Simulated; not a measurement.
HfGe: band structure with HSE06

HfGe:

```xyz
2
Lattice="3.5958 0.0000 0.0000 0.0000 3.5958 0.0000 0.0000 0.0000 3.5958" Properties=species:S:1:pos:R:3 pbc="T T T"
Hf    0.0000    0.0000    0.0000
Ge    1.7979    1.7979    1.7979
```

The cell was built by a generator and needn't be a form met in nature.

```yaml
Program: an electronic-structure code
Task: band structure
Functional: HSE06
Potentials_or_basis: built-in PAW
Cutoff: "420 eV (not typed: the program's choice for these potentials)"
k_mesh: 4 × 4 × 4
Occupations: fermi-dirac, width 0.05 eV
Spin: no spin polarisation
Path: "[[\"G\", \"X\", \"M\", \"G\", \"R\", \"X\"], [\"M\", \"R\"]]"
Points_for_each_segment_of_the_path: 4
```

* Pressure: -16.5 GPa
* Band gap on the k mesh: none (metal or under the smearing width)

Levels at the corners of the path, in eV from the Fermi level:
| point | band 17 | band 18 | band 19 | band 20 | band 21 | band 22 | band 23 | band 24 |
| --- | --- | --- | --- | --- | --- | --- | --- | --- |
| Γ | -11.89 | -1.50 | -1.50 | 1.42 | 1.42 | 1.42 | 3.16 | 3.30 |
| X | -9.66 | -6.57 | -0.69 | -0.40 | -0.40 | 3.59 | 4.25 | 6.03 |
| M | -8.97 | -3.44 | -3.44 | -2.14 | 1.71 | 1.71 | 3.19 | 3.45 |
| Γ | -11.89 | -1.50 | -1.50 | 1.42 | 1.42 | 1.42 | 3.16 | 3.30 |
| R | -6.99 | -4.14 | -4.14 | -4.14 | 2.85 | 2.85 | 2.85 | 4.67 |
| X | -9.66 | -6.57 | -0.69 | -0.40 | -0.40 | 3.59 | 4.25 | 6.03 |
| M | -8.97 | -3.44 | -3.44 | -2.14 | 1.71 | 1.71 | 3.19 | 3.45 |
| R | -6.99 | -4.14 | -4.14 | -4.14 | 2.85 | 2.85 | 2.85 | 4.67 |

Wall time 29 s on 1 × NVIDIA H100 80GB HBM3 with 2 threads of AMD EPYC 7R13 Processor (Zen 3), on a shared host, peak memory 1.7 GiB.

Caveat: the k mesh is coarse (spacing up to 0.44 Å⁻¹), so the values aren't converged, least of all with exact exchange; so large a pressure means that the cell lies far from this level's equilibrium, or that cutoff or potentials fall short; spin-orbit coupling is left out, which moves the levels of the heavy elements; the PAW data sets come from PBE, with cores solved anew for the run's functional, which leaves a small shift of forces and pressure; the thresholds are loose for stress.
